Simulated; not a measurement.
**Two states of GdCo$_{2}$**

```xyz
3
Lattice="0.0000 2.8583 2.8583 2.8583 0.0000 2.8583 2.8583 2.8583 0.0000" Properties=species:S:1:pos:R:3 pbc="T T T"
Gd    0.0000    0.0000    0.0000
Co    1.4291    1.4291    1.4291
Co    4.2874    4.2874    4.2874
```

Single point with PBE. Cutoff 420 eV, PAW datasets, 7×7×7 Γ-centred k mesh, fermi-dirac filling (width 0.1 eV).

State A: no moments (no spin polarisation). State B: Gd1 up, Co2 down, Co3 down (collinear spin).

Question: Compare the two self-consistent states.

Answer: State B is lower by 2083.6 meV an atom at zero smearing; in free energy at this smearing B lies -2009.8 meV an atom from A.

| state | free energy (meV/atom) | largest moment in a small sphere (μB) | net moment (μB/cell) | gap on mesh (eV) | pressure (GPa) | largest force (eV/Å) |
| --- | --- | --- | --- | --- | --- | --- |
| A | 2009.8 | 0.00 | 0.00 | metal | 6.5 | 0.00 |
| B | 0.0 | 6.80 | 6.19 | metal | 16.8 | 0.00 |

Origin: a known structure type with other elements, at an estimated volume, so it need not be a known compound. Caveats: atoms or cell far from equilibrium; f shells without a U or exact exchange are poorly placed; open f shell without moments.

Of two timed runs behind this (inputs of 3 atoms), the shorter needed 27 s of wall time and the longer 33 s, on one thread (processor not recorded). The program was a development build.
